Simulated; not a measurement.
A run on Ga4Bi3P, ordered on the zincblende lattice (P-43m) with 8 atoms a cell left the output below. The geometry is the r2SCAN minimum.

The cell given to it:
```xyz
8
Lattice="6.1237 0.0000 0.0000 0.0000 6.1237 0.0000 0.0000 0.0000 6.1237" Properties=species:S:1:pos:R:3 pbc="T T T"
P     0.0000    0.0000    0.0000
Ga    4.7052    4.7052    4.7052
Bi    3.0619    3.0619    0.0000
Ga    1.4185    1.4185    4.7052
Bi    3.0619    0.0000    3.0619
Ga    1.4185    4.7052    1.4185
Bi    0.0000    3.0619    3.0619
Ga    4.7052    1.4185    1.4185
```

Abridged output:
```
scf.n_extra_bands = 6 over 51 filled bands (N_el = 102.0): the run solves 57 bands
Pseudopotential: P, paw, valence charge 5, recommended cutoff 420 eV (normal)
Pseudopotential: Ga, paw, valence charge 13, recommended cutoff 420 eV (normal)
Pseudopotential: Bi, paw, valence charge 15, recommended cutoff 420 eV (normal)
Functional definition: HSE06
Crystal: 8 atoms, lattice volume = 229.641 Å³
Basis set: ecut = 420 eV, 4457 PW (Γ)
Symmetry: 24 space group operations
Space group: P-43m (ITA 215)
k-points: 4 of 8
Exchange kernel: α = 0.2500, screened, ω = 0.2079 Å⁻¹, Wigner–Seitz truncation, v(0) = 985.5290 eV·Å³, q-mesh 2×2×2
preconditioner: auto → none  [σ=0.020 eV  ℏωp=24.7 eV]
hybrid outer 1: dexx = +1.084e-1 eV, tail = 3.82e-4 eV
hybrid outer 2: dexx = +9.433e-6 eV, tail = 1.63e-7 eV, Δε = 5.38e-3 eV, ΔF = 4.42e-3 eV/Å
hybrid outer 3: dexx = +1.045e-8 eV, tail = 3.59e-10 eV, Δε = 7.33e-5 eV, ΔF = 6.79e-5 eV/Å
hybrid SCF converged: 3 outer / 26 inner (+9 warm-up)
Free energy (F): -53090.716319 eV
Internal energy: -53090.706625 eV  (E = F + TS)
E sigma→0 (E₀):  -53090.711472 eV
Entropy (-TS):   -0.009694 eV (-1.212 meV/atom)
Fermi energy:    7.613090 eV
--- Per-component energies (eV) ---
  E_band       = -862.088903
  E_kinetic    = 1435.636239
  E_local      = -13859.402213
  E_nonlocal   = 3413.738209
  E_hartree    = 5809.404339
  E_xc         = -632.299997
  E_vxc        = -575.442695
  E_exx        = -305.037138
  E_paw        = -40386.949519
  E_vpaw       = -2285.351313
  E_ewald      = -8566.622415
  E_core_change = 0.827687
  E_smearing   = -0.009694
--- Forces (eV/Å), atoms counted from 1 ---
  atom   1  P       0.00000      0.00000      0.00000
  atom   2  Ga    -0.01927    -0.01927    -0.01927
  atom   3  Bi      0.00000      0.00000      0.00000
  atom   4  Ga      0.01927      0.01927    -0.01927
  atom   5  Bi      0.00000      0.00000      0.00000
  atom   6  Ga      0.01927    -0.01927      0.01927
  atom   7  Bi      0.00000      0.00000      0.00000
  atom   8  Ga    -0.01927      0.01927      0.01927
--- Stress (GPa, compression-positive) ---
        1.036297       0.000000       0.000000
        0.000000       1.036297       0.000000
        0.000000       0.000000       1.036297
  P = ⅓ Tr σ = 1.0363 GPa (10.363 kbar)
--- Band table (eV) ---
  k-point 0: bands = […, 4.9454, 4.9454, 4.9454, 6.7941, 7.5993, 7.5993, 7.5993, 8.7057, 8.7057, 8.9432, …]
  k-point 1: bands = […, 4.2185, 4.2692, 5.3345, 5.3345, 6.2069, 6.2069, 9.0216, 9.5157, 10.2852, 10.3678, …]
  k-point 2: bands = […, 3.9704, 4.4854, 5.6682, 5.6682, 6.4021, 6.9111, 9.3392, 9.5936, 10.2253, 10.2253, …]
  k-point 3: bands = […, 5.3361, 6.5718, 6.5718, 6.5718, 6.9429, 6.9429, 7.7231, 8.0529, 8.0529, 8.0529, …]
```

bands.tsv, columns around the gap (it counts bands from 0):
```tsv
# k_distance	band_46	band_47	band_48	band_49	band_50	band_51	band_52	band_53	band_54
# fermi_ev = 7.613091
# [0, 0, 0] at k_distance = 0.000000
# [0, 0.5, 0] at k_distance = 0.513019
# [0.5, 0.5, 0] at k_distance = 1.026037
# [0.5, 0.5, 0.5] at k_distance = 1.539056
# levels_relative_to = fermi_ev
0.000	-2.668	-2.668	-0.819	-0.014	-0.014	-0.014	1.093	1.093	1.330
0.513	-3.344	-2.279	-2.279	-1.406	-1.406	1.409	1.903	2.672	2.755
1.026	-3.128	-1.945	-1.945	-1.211	-0.702	1.726	1.981	2.612	2.612
1.539	-1.041	-1.041	-1.041	-0.670	-0.670	0.110	0.440	0.440	0.440
```
In order the rows are Γ, X, M, R.

**Question.** What input produced it? Give the YAML.

**Answer.**
```yaml
crystal:
  # lattice and atoms as above
kpoints:
  mp_grid: { grid: [2, 2, 2] }
  band_path:
    path: [[0.0, 0.0, 0.0], [0.0, 0.5, 0.0], [0.5, 0.5, 0.0], [0.5, 0.5, 0.5]]
    npoints: 1
hamiltonian:
  xc: hse06
scf:
  occupations: { method: fermi_dirac, width: 0.02 }
  n_extra_bands: 6
output:
  forces: true
  stress: true
  eigenvalues: true
```
A single point prints forces and stress when the output block asks for them. The exchange loop and the term E_exx show exact exchange. Not every key shows in the log; this is the file that was used.

HSE06 gives a gap of zero: filled and empty bands touch at Γ. (Only one starting filling was tried, which a hybrid may keep.)

It took 19 s on 1 × NVIDIA H100 80GB HBM3 with 2 threads of AMD EPYC 7R13 Processor (Zen 3), with other jobs on the host, load about 1.9 per core; peak host memory 1.9 GiB.

No spin polarisation and no zero-point or thermal motion; the cell was built from a prototype and may be hypothetical.

Spin-orbit coupling is left out, which matters wherever the heavy atoms make up the band edges.

The stress of a hybrid is loosely converged in these runs.

The meshes of the hybrids are coarse, so their gaps aren't converged to the digits shown.
